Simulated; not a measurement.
The calculation used DFT PBE, scalar-relativistic, plane waves, PAW. All cells share a 420 eV cutoff and Γ-centred k meshes spaced about 0.3 Å⁻¹ or finer (0.25 for metals, 2π included). No spin polarisation.

These are static total energies at zero pressure.

Two relaxed structures of Cd3Te5:

A.

```yaml
crystal:
  lattice:
    - [2.19075, 1.26483, 14.32833]
    - [-2.19075, 1.26483, 14.32833]
    - [0.00000, -2.52966, 14.32833]
  atoms:
    - { symbol: Cd, position: [0.00000, 0.00000, 0.00000] }
    - { symbol: Cd, position: [0.25332, 0.25332, 0.25332] }
    - { symbol: Cd, position: [0.74668, 0.74668, 0.74668] }
    - { symbol: Te, position: [0.62569, 0.62569, 0.62569] }
    - { symbol: Te, position: [0.87751, 0.87751, 0.87751] }
    - { symbol: Te, position: [0.50000, 0.50000, 0.50000] }
    - { symbol: Te, position: [0.37431, 0.37431, 0.37431] }
    - { symbol: Te, position: [0.12249, 0.12249, 0.12249] }
```

B.

```yaml
crystal:
  lattice:
    - [4.51702, 0.00000, 0.00000]
    - [0.00000, 4.51702, 0.00000]
    - [0.00000, 0.00000, 14.98983]
  atoms:
    - { symbol: Cd, position: [0.50000, 0.50000, 0.23105] }
    - { symbol: Cd, position: [0.50000, 0.50000, 0.76895] }
    - { symbol: Cd, position: [0.00000, 0.00000, 0.00000] }
    - { symbol: Te, position: [0.50000, 0.00000, 0.34928] }
    - { symbol: Te, position: [0.00000, 0.50000, 0.11555] }
    - { symbol: Te, position: [0.00000, 0.50000, 0.65072] }
    - { symbol: Te, position: [0.50000, 0.00000, 0.88445] }
    - { symbol: Te, position: [0.00000, 0.00000, 0.50000] }
```

Problem. Which is lower in energy, and by how much?

Solution. A is lower, by 20 meV/atom. A has space group R-3m (No. 166), 29.8 Å³/atom and no gap on its mesh; B has Cd and Te ordered on diamond sites, space group P-4m2 (No. 115), 38.2 Å³/atom and no gap. Counting Te atoms around Cd (those within 1.25 times the shortest such distance or 1.15 times the sum of covalent radii, 1.27 where that leaves under three), A has Cd 6 and B has Cd 4. The denser one is the lower, and pressure would at first widen the difference. Both come from trial cells of a structure search, whose lowest cell (Pm-3m, 29.8 Å³/atom) lies 40 meV/atom below the lower of the two.

For metals, differences of a few meV/atom aren't resolved. Spin–orbit coupling, which can matter for Te, is left out. Cells relaxed within their symmetry can be saddle points. Some candidate types were left out of the draw beforehand, so a known form may be missing.

Time and hardware: 3 of the runs behind this (PBE cell relaxation; inputs of 8 atoms) needed 66 s to 3.9 min of wall time each, on 1 to 4 threads of Arm Neoverse V2. Launch command of the longest: `dft run input.yaml --threads 4 --pin off --max-ram 10240MiB --backend cpu --events-out ev --progress --plain --runs-dir out`. The hosts were shared, so the times are rough. The program was a development build.
